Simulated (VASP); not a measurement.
# Black phosphorene under biaxial strain, part 2 of 7

How do the gap and the band positions of black phosphorene follow biaxial strain?

VASP 6.6.1, plane waves and PAW; the level of theory is named at each step.

So far, gap on the k-mesh (eV): step 2 (relaxing the monolayer) 0.745; step 3 (a second relaxation) 0.745.

## 4. Vacuum level and density of states

Level of this step: PBE with D3(BJ); plane waves and PAW (P) (VASP).

A static run writes the electrostatic potential without exchange and correlation (LVHAR), which is flat in the vacuum and gives the level to count from. The dipole correction cancels the field that unlike faces would set up across the vacuum.

INCAR

```
SYSTEM = P
PREC = Normal
ENCUT = 350
EDIFF = 1E-06
NELM = 120
ISMEAR = 0
SIGMA = 0.03
LREAL = .FALSE.
ALGO = Fast
GGA = PE
IVDW = 12
NBANDS = 16
LORBIT = 11
LWAVE = .FALSE.
LCHARG = .TRUE.
IDIPOL = 3
LDIPOL = .TRUE.
DIPOL = 0.5 0.5 0.5
LVHAR = .TRUE.
LVACPOTAV = .TRUE.
NEDOS = 1500
LELF = .TRUE.
```

POSCAR

```
P
1.0
    4.4348820646      0.0000000000      0.0000000000
    0.0000000000      3.2914999311      0.0000000000
    0.0000000000      0.0000000000     22.0000000000
P
4
Direct
    0.0826895819      0.0000000000      0.4518833794
    0.4173104181      0.5000000000      0.4518833794
    0.5826895819      0.5000000000      0.5481166206
    0.9173104181      0.0000000000      0.5481166206
```

KPOINTS

```
Automatic mesh
0
Gamma
7 9 1
0 0 0
```

KPOINTS_OPT

```
Line mode
14
Line-mode
Reciprocal
  0.00000000   0.00000000   0.00000000 GAMMA
 -0.50000000   0.00000000   0.00000000 X

 -0.50000000   0.00000000   0.00000000 X
 -0.50000000  -0.50000000   0.00000000 S

 -0.50000000  -0.50000000   0.00000000 S
  0.00000000  -0.50000000   0.00000000 Y

  0.00000000  -0.50000000   0.00000000 Y
  0.00000000   0.00000000   0.00000000 GAMMA

  0.00000000   0.00000000   0.00000000 GAMMA
 -0.50000000  -0.50000000   0.00000000 S
```

PAW data sets: P (PBE family, release 64).

The run is started by

```console
$ mpirun -np 4 vasp_std
```

Output:

```text
[banner, memory and clock lines left out]
running    4 mpi-ranks, on    1 nodes
 distrk:  each k-point on    4 cores,    1 groups
 distr:  one band on    1 cores,    4 groups

 POSCAR found type information on POSCAR P
 POSCAR found :  1 types and       4 ions
 LDA part: xc-table for (Slater+PW92), standard interpolation
 POSCAR, INCAR and KPOINTS ok, starting setup
 FFT: planning ... GRIDC
 FFT: planning ... GRID_SOFT
 FFT: planning ... GRID
 WAVECAR not read
 entering main loop
       N       E                     dE             d eps       ncg     rms          rms(c)
DAV:   1     0.116170959092E+03    0.11617E+03   -0.54442E+03   648   0.648E+02
DAV:   2    -0.826019158349E+01   -0.12443E+03   -0.11878E+03   992   0.144E+02
DAV:   3    -0.213830931449E+02   -0.13123E+02   -0.13060E+02   896   0.562E+01
DAV:   4    -0.216431848335E+02   -0.26009E+00   -0.25919E+00   896   0.994E+00
DAV:   5    -0.216524184050E+02   -0.92336E-02   -0.92323E-02  1000   0.166E+00    0.104E+01
RMM:   6    -0.215008189757E+02    0.15160E+00   -0.82088E-02   671   0.139E+00    0.623E+00
RMM:   7    -0.214282781742E+02    0.72541E-01   -0.20210E-01   722   0.220E+00    0.287E-01
RMM:   8    -0.214267692415E+02    0.15089E-02   -0.17649E-02   734   0.863E-01    0.818E-02
RMM:   9    -0.214268814923E+02   -0.11225E-03   -0.39864E-03   843   0.383E-01    0.117E-01
RMM:  10    -0.214269260933E+02   -0.44601E-04   -0.64511E-04   867   0.153E-01    0.735E-02
RMM:  11    -0.214271405487E+02   -0.21446E-03   -0.72638E-04   778   0.117E-01    0.849E-02
RMM:  12    -0.214271990112E+02   -0.58462E-04   -0.13874E-04   892   0.589E-02    0.586E-02
RMM:  13    -0.214275774822E+02   -0.37847E-03   -0.76134E-05   753   0.400E-02    0.190E-02
RMM:  14    -0.214278796392E+02   -0.30216E-03   -0.84882E-05   827   0.336E-02    0.230E-02
RMM:  15    -0.214279859899E+02   -0.10635E-03   -0.17805E-05   758   0.197E-02    0.127E-02
RMM:  16    -0.214280621853E+02   -0.76195E-04   -0.39419E-06   664   0.107E-02    0.219E-03
RMM:  17    -0.214281068375E+02   -0.44652E-04   -0.24915E-06   639   0.695E-03    0.628E-04
RMM:  18    -0.214281138664E+02   -0.70290E-05   -0.66552E-07   533   0.332E-03    0.250E-03
RMM:  19    -0.214281177818E+02   -0.39154E-05   -0.19545E-07   403   0.203E-03    0.343E-04
RMM:  20    -0.214281184957E+02   -0.71385E-06   -0.42440E-08   281   0.148E-03
|                                                                             |
|           W    W    AA    RRRRR   N    N  II  N    N   GGGG   !!!           |
|           W    W   A  A   R    R  NN   N  II  NN   N  G    G  !!!           |
|           W    W  A    A  R    R  N N  N  II  N N  N  G       !!!           |
|           W WW W  AAAAAA  RRRRR   N  N N  II  N  N N  G  GGG   !            |
|           WW  WW  A    A  R   R   N   NN  II  N   NN  G    G                |
|           W    W  A    A  R    R  N    N  II  N    N   GGGG   !!!           |
|                                                                             |
|     Did not find any points to average over, which means that no vacuum     |
|     field-free region was found. Please increase the size of  your cell     |
|     in the dimension of the dipole correction to obtain accurate            |
|     workfunction values.                                                    |
|                                                                             |

   1 F= -.22421322E+02 E0= -.22421322E+02  d E =-.317407E-11
 Start KPOINTS_OPT (optional k-point list driver)
k-point batch [1-20\70]
       N       E                     dE             ncg
DAV:   1    -0.899806780347E+03   -0.50320E+04      640
DAV:   2    -0.304059806579E+04   -0.21408E+04     1104
DAV:   3    -0.328603325371E+04   -0.24544E+03      864
DAV:   4    -0.329121622737E+04   -0.51830E+01      944
DAV:   5    -0.329134876548E+04   -0.13254E+00      984
DAV:   6    -0.329135058641E+04   -0.18209E-02      928
DAV:   7    -0.329135066619E+04   -0.79783E-04     1032
DAV:   8    -0.329135066764E+04   -0.14445E-05      768
DAV:   9    -0.329135066776E+04   -0.12392E-06      696
[...]
k-point batch [61-70\70]
       N       E                     dE             ncg
DAV:   1     0.391526782236E+02   -0.45452E+04      320
DAV:   2    -0.123647709421E+04   -0.12756E+04      472
DAV:   3    -0.135949290091E+04   -0.12302E+03      432
DAV:   4    -0.136187398308E+04   -0.23811E+01      456
DAV:   5    -0.136194786097E+04   -0.73878E-01      480
DAV:   6    -0.136195057176E+04   -0.27108E-02      496
DAV:   7    -0.136195061903E+04   -0.47275E-04      488
DAV:   8    -0.136195062110E+04   -0.20731E-05      424
DAV:   9    -0.136195062115E+04   -0.47228E-07      368
```

Run time: 28 s. Hardware: 4 MPI ranks of Intel Xeon Platinum 8259CL at 2.50GHz (Skylake/Cascade Lake), shared host; peak memory 0.64 GiB.

Parts of OUTCAR (step 4):

```text
 Found     20 irreducible k-points:

   NELECT =      20.0000    total number of electrons

 E-fermi :  -2.1816

 k-point     1 :       0.0000    0.0000    0.0000
  band No.  band energies     occupation
    ...
      6      -6.8426      2.00000
      7      -5.7895      2.00000
      8      -4.1864      2.00000
      9      -4.0816      2.00000
     10      -2.3097      2.00000
     11      -1.5649      0.00000
     12      -0.7455      0.00000
     13       0.4269      0.00000
     14       1.1510      0.00000
     15       2.0480      0.00000
    ...

 k-point     2 :       0.1429    0.0000    0.0000
  band No.  band energies     occupation
    ...
      6      -6.5298      2.00000
      7      -5.7030      2.00000
      8      -4.1433      2.00000
      9      -3.6209      2.00000
     10      -3.0216      2.00000
     11      -0.9477      0.00000
     12      -0.6541      0.00000
     13       0.2132      0.00000
     14       1.0111      0.00000
     15       2.2708      0.00000
    ...

 Edisp (eV)   -0.99320

  Total       0.01780     0.03715     0.02339     0.00000     0.00000     0.00000
  in kB       0.08882     0.18532     0.11670     0.00000     0.00000     0.00000
  external pressure =        0.13 kB  Pullay stress =        0.00 kB

 POSITION                                       TOTAL-FORCE (eV/Angst)
 -----------------------------------------------------------------------------------
      0.36672      0.00000      9.94143         0.001605      0.000000     -0.014546
      1.85072      1.64575      9.94143        -0.001605     -0.000000     -0.014546
      2.58416      1.64575     12.05857         0.001605      0.000000      0.014546
      4.06816      0.00000     12.05857        -0.001605     -0.000000      0.014546
 -----------------------------------------------------------------------------------
    total drift:                                0.000000     -0.000000      0.000000

  FREE ENERGIE OF THE ION-ELECTRON SYSTEM (eV)
  ---------------------------------------------------
  free  energy   TOTEN  =       -22.4213222601 eV

  energy  without entropy=      -22.4213222601  energy(sigma->0) =      -22.42132226

 vacuum level on the upper side and lower side of the slab         2.602         2.602

[... 12 parts as in an earlier step ...]

[... 4 further parts left out ...]
```

Numbers from this step:

* electronic cycles: 20
* Fermi energy: -2.182 eV
* least gap on mesh and path: 0.7428 eV
* least direct gap on mesh and path: 0.7448 eV
* vacuum levels: 2.602, 2.602 eV
* ionisation potentials of the upper and lower face: 4.910, 4.910 eV
* electron affinities of the upper and lower face: 4.167, 4.167 eV

The electronic bands at the labelled points (eV, zero at the valence-band top; v1 is the highest filled band, c1 the lowest empty one):

```
          point     v4     v3     v2     v1    c1    c2    c3    c4
              Γ  -3.48  -1.88  -1.77   0.00  0.74  1.56  2.73  3.46
0.46 of the way  -3.26  -1.94  -1.33  -0.71  1.73  1.96  2.22  3.19
              X  -2.58  -2.58  -1.05  -1.05  2.11  2.11  3.49  3.49
0.54 of the way  -2.97  -2.97  -1.57  -1.57  2.91  2.91  3.63  3.63
              S  -4.88  -4.88  -1.31  -1.31  2.42  2.42  4.27  4.27
0.46 of the way  -3.90  -3.90  -1.41  -1.41  1.94  1.94  3.06  3.06
              Y  -2.75  -2.75  -2.04  -2.04  1.30  1.30  1.95  1.95
0.54 of the way  -4.17  -3.00  -1.70  -0.38  1.35  1.40  3.55  3.87
              Γ  -3.48  -1.88  -1.77   0.00  0.74  1.56  2.73  3.46
0.46 of the way  -3.51  -2.77  -1.53  -1.17  2.07  2.29  2.58  4.67
              S  -4.88  -4.88  -1.31  -1.31  2.42  2.42  4.27  4.27
```

Zero at the Fermi level. The planar average of the electrostatic potential by height:

```
height (Å)  planar average of the electrostatic potential (eV)
         0                                                4.78
         1                                                4.78
         2                                                4.78
         3                                                4.78
         4                                                4.78
         5                                                4.78
         6                                                4.78
         7                                                4.77
         8                                                4.60
         9                                                1.22
        10                                               -18.1
        11                                              -0.517
        12                                               -18.1
        13                                                1.22
        14                                                4.60
        15                                                4.77
        16                                                4.78
        17                                                4.78
        18                                                4.78
        19                                                4.78
        20                                                4.78
        21                                                4.78
```

Valence density in the ca plane at fractional y = 0.000, with atoms of P within 0.2 Å of it. It is the smooth field of the valence electrons, not physical close to the nuclei.

Values in e/Å³, 7 rows by 16 columns, each cell a mean:
```
0.00 0.00 0.00 0.00 0.00 0.00 0.00 0.06 0.47 0.55 0.55 0.31 0.19 0.01 0.00 0.00
0.00 0.00 0.00 0.00 0.00 0.00 0.00 0.02 0.11 0.15 0.41 0.49 0.10 0.00 0.00 0.00
0.00 0.00 0.00 0.00 0.00 0.00 0.00 0.01 0.04 0.06 0.17 0.20 0.04 0.00 0.00 0.00
0.00 0.00 0.00 0.00 0.00 0.00 0.00 0.02 0.08 0.10 0.07 0.07 0.02 0.00 0.00 0.00
0.00 0.00 0.00 0.00 0.00 0.00 0.00 0.03 0.23 0.28 0.08 0.05 0.02 0.00 0.00 0.00
0.00 0.00 0.00 0.00 0.00 0.00 0.00 0.07 0.45 0.49 0.25 0.21 0.05 0.00 0.00 0.00
0.00 0.00 0.00 0.00 0.00 0.00 0.00 0.11 0.48 0.48 0.66 0.61 0.14 0.01 0.00 0.00
```
Columns run along c (16.0 Å, from fractional 0.05 to 0.78 of the cell), rows up along a (4.4 Å). Atoms in or near the plane, at fractional coordinates: P at (0.45, 0.08), P at (0.55, 0.92).

ELF in the ca plane at fractional y = 0.000, with atoms of P within 0.2 Å of it. It is the smooth field of the valence electrons, not physical close to the nuclei.

Ten even steps from '0' (0.00) to '9' (0.97), each cell a mean:
```
00000000000000000025899998888625999741000000
00000000000000000002579997666524787420000000
00000000000000000000124553235555553100000000
00000000000000000000000000013554321000000000
00000000000000000000000000001232100000000000
00000000000000000000000000000111000000000000
00000000000000000000000122100000000000000000
00000000000000000000001244420000000000000000
00000000000000000000124556542112210000000000
00000000000000000001467644565578875210000000
00000000000000000014789842687889999631000000
00000000000000001025899975899879999852010000
```
Columns run along c (16.0 Å, from fractional 0.05 to 0.78 of the cell), rows up along a (4.4 Å). Atoms in or near the plane, at fractional coordinates: P at (0.45, 0.08), P at (0.55, 0.92).

The vacuum level lies 4.91 eV above the highest filled level at the upper face; both faces agree, as the slab has next to no dipole.

The program found no field-free point at its default tolerance, but its printed level agrees with the flat part of the planar average.

(Continued in part 3 of 7.)

[Lines on the potential files, build, host, timing and source positions are cut from VASP's logs without a mark.]

[Logs are printed without paths, hosts, clocks, repeated set-up lines and the standing remarks that a program may print on its own settings, such as how far it seeks lower states.]

[Hosts, paths, dates, database ids (printed as entryN), source tags and the programs' standing remarks are cut or masked in the printed files.]

[Runs that stopped without an error message from VASP are left out.]

[In band tables of VASP the shares of atoms and orbitals are scaled to a sum of 1 inside the atoms' spheres.]
